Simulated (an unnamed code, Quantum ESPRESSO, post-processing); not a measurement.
# Charging H-SiC-H chair, 1 layer, part 3 of 4

How does the Fermi level of H-SiC-H chair, 1 layer move as charge is added against a counter-electrode?

Quantum ESPRESSO 7.5; plane-wave DFT, PBE, GBRV ultrasoft pseudopotentials; geometry by the unnamed code with PAW datasets.

So far: The starting structure; Relaxation with the unnamed code; Ground state: charge -0.0247 e a cell; Ground state: charge -0.0124 e.

## (5) SCF with pw.x

The input, q2.in:

```
&control
  prefix = 'q2'
  outdir = './out'
  pseudo_dir = './pseudo'
  calculation = 'scf'
  tprnfor = .true.
/
&system
  ibrav = 0
  nat = 4
  ntyp = 3
  ecutwfc = 40
  ecutrho = 200
  occupations = 'smearing'
  smearing = 'fd'
  degauss = 0.004
  assume_isolated = 'esm'
  esm_bc = 'bc3'
  tot_charge = 0.0
/
&electrons
  conv_thr = 1e-08
  mixing_beta = 0.4
  electron_maxstep = 120
  mixing_mode = 'local-TF'
  startingpot = 'file'
/
ATOMIC_SPECIES
  H   1.0080  h_pbe_v1.4.uspp.F.UPF
  C   12.0110  c_pbe_v1.2.uspp.F.UPF
  Si  28.0850  si_pbe_v1.uspp.F.UPF
CELL_PARAMETERS angstrom
  3.12307514887973 0.00000000000000 0.00000000000000
  -1.56153757443986 2.70466241685771 -0.00000000000000
  0.00000000000000 -0.00000000000000 19.11333333330000
ATOMIC_POSITIONS crystal
  H   0.666666666667 0.333333333333 0.021489857022
  C   0.666666666667 0.333333333333 0.079409290407
  Si  0.333333333333 0.666666666667 0.109499747941
  H   0.333333333333 0.666666666667 0.187788133910
K_POINTS automatic
  24 24 1 0 0 0
```

Run with:

```bash
$ cp -r out/q1.save out/q2.save
$ OMP_NUM_THREADS=1 mpirun -n 2 pw.x -nk 2 -in q2.in > q2.out
```

The log of the run:

```text
[banner, memory and clock lines left out]
Program PWSCF v.7.5 starts
[...]
Message from routine setup:
[...]
number of electrons       =        10.00
     number of Kohn-Sham states=            9
     kinetic-energy cutoff     =      40.0000  Ry
     charge density cutoff     =     200.0000  Ry
[...]
number of k points=    61  Fermi-Dirac smearing, width (Ry)=  0.0040
[...]
Dense  grid:    52033 G-vectors     FFT dimensions: (  27,  27, 180)
[...]
The initial density is read from file :
[...]
negative rho (up, down):  2.797E-04 0.000E+00
     Starting wfcs are   10 randomized atomic wfcs
[...]
negative rho (up, down):  1.805E-04 0.000E+00
[...]
estimated scf accuracy    <       0.00106326 Ry
[...]
negative rho (up, down):  2.675E-05 0.000E+00
[...]
estimated scf accuracy    <       0.00078257 Ry
[...]
negative rho (up, down):  1.325E-05 0.000E+00
[...]
estimated scf accuracy    <       0.00018247 Ry
[...]
negative rho (up, down):  2.494E-05 0.000E+00
[...]
estimated scf accuracy    <       0.00008706 Ry
[...]
negative rho (up, down):  1.323E-04 0.000E+00
[...]
estimated scf accuracy    <       0.00005584 Ry
[...]
negative rho (up, down):  1.289E-04 0.000E+00
[...]
estimated scf accuracy    <       0.00002823 Ry
[...]
negative rho (up, down):  2.811E-04 0.000E+00
[...]
estimated scf accuracy    <       0.00000898 Ry
[...]
negative rho (up, down):  3.962E-04 0.000E+00
[...]
estimated scf accuracy    <       0.00000325 Ry
[...]
negative rho (up, down):  4.859E-04 0.000E+00
[...]
estimated scf accuracy    <       0.00000099 Ry
[...]
negative rho (up, down):  5.002E-04 0.000E+00
[...]
estimated scf accuracy    <       0.00000039 Ry
[...]
negative rho (up, down):  5.415E-04 0.000E+00
[...]
estimated scf accuracy    <       0.00000024 Ry
[...]
negative rho (up, down):  5.613E-04 0.000E+00
[...]
estimated scf accuracy    <       0.00000008 Ry
[...]
negative rho (up, down):  5.598E-04 0.000E+00
[...]
estimated scf accuracy    <       0.00000005 Ry
[...]
negative rho (up, down):  5.649E-04 0.000E+00
[...]
estimated scf accuracy    <       0.00000001 Ry
[...]
negative rho (up, down):  5.664E-04 0.000E+00
[...]
the Fermi energy is    -4.8521 ev
!    total energy              =     -23.45695998 Ry
     estimated scf accuracy    <          1.3E-09 Ry
     smearing contrib. (-TS)   =      -0.00000000 Ry
     internal energy E=F+TS    =     -23.45695998 Ry
[...]
one-electron contribution =   -1131.17188760 Ry
     hartree contribution      =     566.30301012 Ry
     xc contribution           =      -9.43854015 Ry
     ewald contribution        =     550.85045765 Ry
     convergence has been achieved in  15 iterations
     negative rho (up, down):  5.664E-04 0.000E+00
[...]
Total force =     0.006182     Total SCF correction =     0.000043
[...]
```

This step gave:

* Fermi energy: -4.852 eV
* vacuum line at the lower end of the cell, over the Fermi level: 3.104 eV
* slope of the potential above: 4.22e-5 eV/Å
* vacuum line at the upper end of the cell, over the Fermi level: 4.852 eV

The run needed 15 iterations to bring the estimated error under 1e-08 Ry.

The electrode's potential over the Fermi level goes from 0.927 to 4.852 eV, the far face's from 1.312 to 3.104 eV. The neutral sheet has a gap, in which the smearing places the Fermi level.

## (6) Ground state: charge 0.0124 e

q3.in is the input of step 5 with these lines changed:

```diff
@@ -1,3 +1,3 @@
 &control
-  prefix = 'q2'
+  prefix = 'q3'
   outdir = './out'
@@ -18,3 +18,3 @@
   esm_bc = 'bc3'
-  tot_charge = 0.0
+  tot_charge = 0.0124
 /
```

Run with:

```bash
$ cp -r out/q2.save out/q3.save
$ OMP_NUM_THREADS=1 mpirun -n 2 pw.x -nk 2 -in q3.in > q3.out
```

The log of the run:

```text
[banner, memory and clock lines left out]
Program PWSCF v.7.5 starts
[...]
Message from routine setup:
[...]
number of electrons       =         9.99
     number of Kohn-Sham states=            9
     kinetic-energy cutoff     =      40.0000  Ry
     charge density cutoff     =     200.0000  Ry
[...]
number of k points=    61  Fermi-Dirac smearing, width (Ry)=  0.0040
[...]
Dense  grid:    52033 G-vectors     FFT dimensions: (  27,  27, 180)
[...]
The initial density is read from file :
[...]
negative rho (up, down):  5.657E-04 0.000E+00
     Starting wfcs are   10 randomized atomic wfcs
[...]
negative rho (up, down):  5.700E-04 0.000E+00
[...]
estimated scf accuracy    <       0.00103678 Ry
[...]
negative rho (up, down):  5.406E-04 0.000E+00
[...]
estimated scf accuracy    <       0.00071071 Ry
[...]
negative rho (up, down):  5.362E-04 0.000E+00
[...]
estimated scf accuracy    <       0.00013571 Ry
[...]
negative rho (up, down):  4.545E-04 0.000E+00
[...]
estimated scf accuracy    <       0.00005385 Ry
[...]
negative rho (up, down):  4.051E-04 0.000E+00
[...]
estimated scf accuracy    <       0.00002640 Ry
[...]
negative rho (up, down):  3.601E-04 0.000E+00
[...]
estimated scf accuracy    <       0.00000873 Ry
[...]
negative rho (up, down):  3.829E-04 0.000E+00
[...]
estimated scf accuracy    <       0.00000141 Ry
[...]
negative rho (up, down):  4.445E-04 0.000E+00
[...]
estimated scf accuracy    <       0.00000082 Ry
[...]
negative rho (up, down):  5.069E-04 0.000E+00
[...]
estimated scf accuracy    <       0.00000099 Ry
[...]
negative rho (up, down):  5.254E-04 0.000E+00
[...]
estimated scf accuracy    <       0.00000047 Ry
[...]
negative rho (up, down):  5.474E-04 0.000E+00
[...]
estimated scf accuracy    <       0.00000045 Ry
[...]
negative rho (up, down):  5.637E-04 0.000E+00
[...]
estimated scf accuracy    <       0.00000001 Ry
[...]
negative rho (up, down):  5.638E-04 0.000E+00
[...]
estimated scf accuracy    <       0.00000003 Ry
[...]
negative rho (up, down):  5.682E-04 0.000E+00
[...]
estimated scf accuracy    <       0.00000003 Ry
[...]
negative rho (up, down):  5.704E-04 0.000E+00
[...]
estimated scf accuracy    <       0.00000002 Ry
[...]
negative rho (up, down):  5.731E-04 0.000E+00
[...]
the Fermi energy is    -7.8443 ev
!    total energy              =     -23.45059495 Ry
     estimated scf accuracy    <          4.5E-09 Ry
     smearing contrib. (-TS)   =      -0.00013016 Ry
     internal energy E=F+TS    =     -23.45046480 Ry
[...]
one-electron contribution =   -1130.01983384 Ry
     hartree contribution      =     565.14947654 Ry
     xc contribution           =      -9.43056516 Ry
     ewald contribution        =     550.85045765 Ry
     convergence has been achieved in  16 iterations
     negative rho (up, down):  5.731E-04 0.000E+00
[...]
Total force =     0.006540     Total SCF correction =     0.000175
[...]
```

Numbers from this step:

| Quantity | Value |
| --- | --- |
| Fermi energy | -7.844 eV |
| vacuum line at the lower end of the cell, over the Fermi level | 4.520 eV |
| slope of the potential above | 0.2657 eV/Å |
| vacuum line at the upper end of the cell, over the Fermi level | 7.844 eV |

The electrode's potential over the Fermi level goes from 4.852 to 7.844 eV, the far face's from 3.104 to 4.520 eV. The neutral sheet has a gap, in which the smearing places the Fermi level.

## (7) Self-consistent run: charge 0.0247 e

q4.in is the input of step 6 with these lines changed:

```diff
@@ -1,3 +1,3 @@
 &control
-  prefix = 'q3'
+  prefix = 'q4'
   outdir = './out'
@@ -18,3 +18,3 @@
   esm_bc = 'bc3'
-  tot_charge = 0.0124
+  tot_charge = 0.0247
 /
```

Run with:

```bash
$ cp -r out/q3.save out/q4.save
$ OMP_NUM_THREADS=1 mpirun -n 2 pw.x -nk 2 -in q4.in > q4.out
```

The log of the run:

```text
[banner, memory and clock lines left out]
Program PWSCF v.7.5 starts
[...]
Message from routine setup:
[...]
number of electrons       =         9.98
     number of Kohn-Sham states=            9
     kinetic-energy cutoff     =      40.0000  Ry
     charge density cutoff     =     200.0000  Ry
[...]
number of k points=    61  Fermi-Dirac smearing, width (Ry)=  0.0040
[...]
Dense  grid:    52033 G-vectors     FFT dimensions: (  27,  27, 180)
[...]
The initial density is read from file :
[...]
negative rho (up, down):  5.724E-04 0.000E+00
     Starting wfcs are   10 randomized atomic wfcs
[...]
negative rho (up, down):  5.763E-04 0.000E+00
[...]
estimated scf accuracy    <       0.00099702 Ry
[...]
negative rho (up, down):  5.433E-04 0.000E+00
[...]
estimated scf accuracy    <       0.00068208 Ry
[...]
negative rho (up, down):  5.289E-04 0.000E+00
[...]
estimated scf accuracy    <       0.00013279 Ry
[...]
negative rho (up, down):  4.359E-04 0.000E+00
[...]
estimated scf accuracy    <       0.00005013 Ry
[...]
negative rho (up, down):  3.975E-04 0.000E+00
[...]
estimated scf accuracy    <       0.00002494 Ry
[...]
negative rho (up, down):  3.698E-04 0.000E+00
[...]
estimated scf accuracy    <       0.00000844 Ry
[...]
negative rho (up, down):  3.942E-04 0.000E+00
[...]
estimated scf accuracy    <       0.00000137 Ry
[...]
negative rho (up, down):  4.754E-04 0.000E+00
[...]
estimated scf accuracy    <       0.00000072 Ry
[...]
negative rho (up, down):  5.174E-04 0.000E+00
[...]
estimated scf accuracy    <       0.00000163 Ry
[...]
negative rho (up, down):  5.582E-04 0.000E+00
[...]
estimated scf accuracy    <       0.00000063 Ry
[...]
negative rho (up, down):  5.600E-04 0.000E+00
[...]
estimated scf accuracy    <       0.00000033 Ry
[...]
negative rho (up, down):  5.703E-04 0.000E+00
[...]
estimated scf accuracy    <       0.00000008 Ry
[...]
negative rho (up, down):  5.716E-04 0.000E+00
[...]
estimated scf accuracy    <       0.00000001 Ry
[...]
negative rho (up, down):  5.745E-04 0.000E+00
[...]
estimated scf accuracy    <       0.00000003 Ry
[...]
negative rho (up, down):  5.762E-04 0.000E+00
[...]
estimated scf accuracy    <       0.00000001 Ry
[...]
negative rho (up, down):  5.791E-04 0.000E+00
[...]
the Fermi energy is    -9.4864 ev
!    total energy              =     -23.44275991 Ry
     estimated scf accuracy    <          5.7E-09 Ry
     smearing contrib. (-TS)   =      -0.00019564 Ry
     internal energy E=F+TS    =     -23.44256426 Ry
[...]
one-electron contribution =   -1128.87159489 Ry
     hartree contribution      =     564.00112143 Ry
     xc contribution           =      -9.42254846 Ry
     ewald contribution        =     550.85045765 Ry
     convergence has been achieved in  16 iterations
     negative rho (up, down):  5.791E-04 0.000E+00
[...]
Total force =     0.011630     Total SCF correction =     0.000157
[...]
```

This step gave:

```
Fermi energy                                                   : -9.486 eV
vacuum line at the lower end of the cell, over the Fermi level : 4.590 eV
slope of the potential above                                   : 0.5292 eV/Å
vacuum line at the upper end of the cell, over the Fermi level : 9.487 eV
```

The electrode's potential over the Fermi level goes from 7.844 to 9.487 eV, the far face's from 4.520 to 4.590 eV.

## (8) Ground state: charge 0.0495 e

q5.in is the input of step 7 with these lines changed:

```diff
@@ -1,3 +1,3 @@
 &control
-  prefix = 'q4'
+  prefix = 'q5'
   outdir = './out'
@@ -18,3 +18,3 @@
   esm_bc = 'bc3'
-  tot_charge = 0.0247
+  tot_charge = 0.0495
 /
```

Run with:

```bash
$ cp -r out/q4.save out/q5.save
$ OMP_NUM_THREADS=1 mpirun -n 2 pw.x -nk 2 -in q5.in > q5.out
```

The log of the run:

```text
[banner, memory and clock lines left out]
Program PWSCF v.7.5 starts
[...]
Message from routine setup:
[...]
number of electrons       =         9.95
     number of Kohn-Sham states=            9
     kinetic-energy cutoff     =      40.0000  Ry
     charge density cutoff     =     200.0000  Ry
[...]
number of k points=    61  Fermi-Dirac smearing, width (Ry)=  0.0040
[...]
Dense  grid:    52033 G-vectors     FFT dimensions: (  27,  27, 180)
[...]
The initial density is read from file :
[...]
negative rho (up, down):  5.777E-04 0.000E+00
     Starting wfcs are   10 randomized atomic wfcs
[...]
negative rho (up, down):  5.675E-04 0.000E+00
[...]
estimated scf accuracy    <       0.00390020 Ry
[...]
negative rho (up, down):  8.902E-04 0.000E+00
[...]
estimated scf accuracy    <       0.00268949 Ry
[...]
negative rho (up, down):  9.083E-04 0.000E+00
[...]
estimated scf accuracy    <       0.00036002 Ry
[...]
negative rho (up, down):  5.671E-04 0.000E+00
[...]
estimated scf accuracy    <       0.00018211 Ry
[...]
negative rho (up, down):  5.042E-04 0.000E+00
[...]
estimated scf accuracy    <       0.00008667 Ry
[...]
negative rho (up, down):  3.045E-04 0.000E+00
[...]
estimated scf accuracy    <       0.00003752 Ry
[...]
negative rho (up, down):  2.636E-04 0.000E+00
[...]
estimated scf accuracy    <       0.00001280 Ry
[...]
negative rho (up, down):  2.811E-04 0.000E+00
[...]
estimated scf accuracy    <       0.00000879 Ry
[...]
negative rho (up, down):  4.390E-04 0.000E+00
[...]
estimated scf accuracy    <       0.00000554 Ry
[...]
negative rho (up, down):  4.524E-04 0.000E+00
[...]
estimated scf accuracy    <       0.00000085 Ry
[...]
negative rho (up, down):  5.155E-04 0.000E+00
[...]
estimated scf accuracy    <       0.00000045 Ry
[...]
negative rho (up, down):  5.600E-04 0.000E+00
[...]
estimated scf accuracy    <       0.00000124 Ry
[...]
negative rho (up, down):  5.795E-04 0.000E+00
[...]
estimated scf accuracy    <       0.00000008 Ry
[...]
negative rho (up, down):  5.762E-04 0.000E+00
[...]
estimated scf accuracy    <       0.00000013 Ry
[...]
negative rho (up, down):  5.854E-04 0.000E+00
[...]
estimated scf accuracy    <       0.00000008 Ry
[...]
negative rho (up, down):  5.880E-04 0.000E+00
[...]
estimated scf accuracy    <       0.00000005 Ry
[...]
negative rho (up, down):  5.886E-04 0.000E+00
[...]
estimated scf accuracy    <       0.00000003 Ry
[...]
negative rho (up, down):  5.892E-04 0.000E+00
[...]
the Fermi energy is   -12.7783 ev
!    total energy              =     -23.42246904 Ry
     estimated scf accuracy    <          1.6E-09 Ry
     smearing contrib. (-TS)   =      -0.00027078 Ry
     internal energy E=F+TS    =     -23.42219826 Ry
[...]
one-electron contribution =   -1126.54404086 Ry
     hartree contribution      =     561.67753657 Ry
     xc contribution           =      -9.40615161 Ry
     ewald contribution        =     550.85045765 Ry
     convergence has been achieved in  18 iterations
     negative rho (up, down):  5.892E-04 0.000E+00
[...]
Total force =     0.024041     Total SCF correction =     0.000034
[...]
```

Read from the output:

| Item | Value |
| --- | --- |
| Fermi energy | -12.78 eV |
| vacuum line at the lower end of the cell, over the Fermi level | 4.694 eV |
| slope of the potential above | 1.060 eV/Å |
| vacuum line at the upper end of the cell, over the Fermi level | 12.78 eV |

The electrode's potential over the Fermi level goes from 9.487 to 12.779 eV, the far face's from 4.590 to 4.694 eV.

Gauss's law asks for a slope of 180.95 q/A = 1.060 eV/Å in the gap; the run gives 1.060.

Each curve counts from the Fermi level of its own run.

The runs together. Potential energy against z:

```csv
z (Å),potential at -0.0124 e (eV),potential at 0 e (eV),potential at 0.0124 e (eV),potential at 0.0247 e (eV),potential at 0.0495 e (eV)
-9,1.31,3.10,4.52,4.59,4.69
-8,1.31,3.10,4.52,4.59,4.69
-7,1.31,3.10,4.52,4.59,4.69
-6,1.31,3.10,4.52,4.59,4.69
-5,1.30,3.10,4.52,4.59,4.69
-4,1.28,3.10,4.52,4.59,4.69
-3,1.24,3.10,4.52,4.59,4.69
-2,1.15,3.10,4.52,4.59,4.69
-1,0.977,3.06,4.48,4.55,4.65
0,-0.194,2.06,3.48,3.54,3.64
1,-4.36,-2.02,-0.616,-0.560,-0.484
2,-17.4,-15.0,-13.6,-13.5,-13.5
3,-2.31,0.127,1.61,1.74,1.98
4,1.01,3.53,5.10,5.33,5.76
5,2.08,4.80,6.59,7.03,7.91
6,1.87,4.85,6.90,7.60,9.01
7,1.61,4.85,7.16,8.13,10.1
8,1.34,4.85,7.43,8.66,11.1
9,1.08,4.85,7.70,9.19,12.2
```

## (9) Potential against charge, and the capacitance

Table of electrode's potential less the Fermi level by charge of the slab:

```csv
charge of the slab (1e13 e/cm²),electrode's potential less the Fermi level (eV)
-1.47,0.927
0.00,4.85
1.47,7.84
2.92,9.49
5.86,12.8
```

Slopes between neighbouring charges; a slope that includes zero charge spans the gap. The differential capacitance by charge of the slab:

```csv
charge of the slab (1e13 e/cm²),differential capacitance (μF/cm²)
-0.73,0.599
0.73,0.786
2.20,1.42
4.39,1.43
```

(Continued in part 4 of 4.)

[Logs are printed without paths, hosts, clocks, repeated set-up lines and the standing remarks that a program may print on its own settings, such as how far it seeks lower states.]

[Hosts, paths, dates, database ids (printed as entryN), source tags and the programs' standing remarks are cut or masked in the printed files.]

[Maps of the electrostatic potential energy from the unnamed code leave out the sawtooth potential of an applied field or a dipole correction, so their vacuum need not be flat; planar profiles and work functions include it.]
